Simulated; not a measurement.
# LuRu2Si2 (ThCr2Si2 type): zero-pressure volume and bulk modulus with LDA

An exercise on one series of results from a longer session: the logs are not shown, and one member is left open.

Method: DFT LDA, scalar-relativistic, plane waves, PAW.

3 further runs of the same task are left out: 1 for a known fault of the program, 1 that didn't finish, 1 set aside as unsound or not needed. Runs told in other sessions of the task aren't counted.

### The structure to begin with

The structure is tetragonal, space group I4/mmm (No. 139). The conventional cell has a = 4.131 Å, b = 4.131 Å, c = 9.412 Å, α = 90.00°, β = 90.00°, γ = 90.00°. Lu (site symmetry 4/mmm) is surrounded by 8 Ru at 3.13 Å and 10 Si at 3.16 to 3.49 Å. Ru (site symmetry -4m2) is surrounded by 4 Si at 2.36 Å. Si (site symmetry 4mm) has 4 Ru at 2.36 Å and 1 Si at 2.43 Å and 5 Lu at 3.16 to 3.49 Å in its first shell of neighbours.

Structure file:

```cif
data_structure
_symmetry_space_group_name_H-M 'I4/mmm'
_symmetry_Int_Tables_number 139
_cell_length_a 4.1308
_cell_length_b 4.1308
_cell_length_c 9.4118
_cell_angle_alpha 90.000
_cell_angle_beta 90.000
_cell_angle_gamma 90.000
_cell_volume 160.60
loop_
_atom_site_label
_atom_site_type_symbol
_atom_site_symmetry_multiplicity
_atom_site_Wyckoff_symbol
_atom_site_fract_x
_atom_site_fract_y
_atom_site_fract_z
_atom_site_occupancy
Lu1 Lu 2 a 0.00000 0.00000 0.00000 1
Ru1 Ru 4 d 0.00000 0.50000 0.25000 1
Si1 Si 4 e 0.00000 0.00000 0.37100 1
```

At PBE, an earlier run found 3.22 GPa for this cell of 16.060 Å³/atom (8×8×8 mesh), metallic. The cell is compressed at this level.

The first run:

The input, input.yaml:

```yaml
crystal:
  lattice:
    - [-2.0654085477, 2.0654085477, 4.7059099656]
    - [2.0654085477, -2.0654085477, 4.7059099656]
    - [2.0654085477, 2.0654085477, -4.7059099656]
  atoms:
    - { symbol: Lu, position: [0.0, 0.0, 0.0] }
    - { symbol: Ru, position: [0.75, 0.25, 0.5] }
    - { symbol: Ru, position: [0.25, 0.75, 0.5] }
    - { symbol: Si, position: [0.3710023568, 0.3710023568, 0.0] }
    - { symbol: Si, position: [0.6289976432, 0.6289976432, 0.0] }
basis:
  ecutwfc: 420
  ecutrho_ratio: 4
kpoints:
  mp_grid: { grid: [8, 8, 8] }
hamiltonian:
  xc: lda
scf:
  occupations: { method: gaussian, width: 0.05 }
output:
  forces: true
  stress: true
  eigenvalues: true
relax:
  f_tol: 0.02
  max_steps: 40
  cell: { stress_tol: 0.2, fix: [volume] }
```

Started as:

```console
$ dft run input.yaml --threads 8 --pin off --max-ram 12288MiB --backend cpu --events-out ev --progress --plain --runs-dir out
```

Steps of the session up to this table: At the given cell; Stepping to 15.467 Å³/atom; Stepping to 15.536 Å³/atom; Volume × 0.98 of the new zero; Volume × 1.02 of the new zero; Volume × 0.96 of the new zero; Volume × 1.04 of the new zero.

One of the session's tables, all rows but one given; the rest of the session is left out.

It belongs to the step «Energy and pressure against volume». 

```
volume (Å³/atom)  energy (meV/atom)  pressure (GPa)
          14.914              15.14            8.11
          15.225               3.65            3.82
          15.536               0.00            0.00
          15.847                  ?               ?
          16.157              12.97           -6.45
```

Estimate the missing values for volume (Å³/atom) = 15.847.

Worked estimate for «energy (meV/atom)». A straight line through the neighbours (15.536, 0.00) and (16.157, 12.97) gives 0.00 + (12.97 − 0.00) × (15.847 − 15.536) / (16.157 − 15.536) = 6.50; a parabola fitted to 3 rows on both sides gives 3.12.

As computed: energy (meV/atom): 3.36; pressure (GPa): -3.41. In «energy (meV/atom)» the line misses by +3.14 and the parabola by -0.24.

Wall times with 5 atoms in the input, where recorded: LDA fixed-volume relaxation (7 runs), 6.8 to 7.8 s each; PBE fixed-volume relaxation, 11 s. They ran on 8 threads of Arm Neoverse V2. Each time covers all that its run computed. The hosts were shared, and the program was a development build.
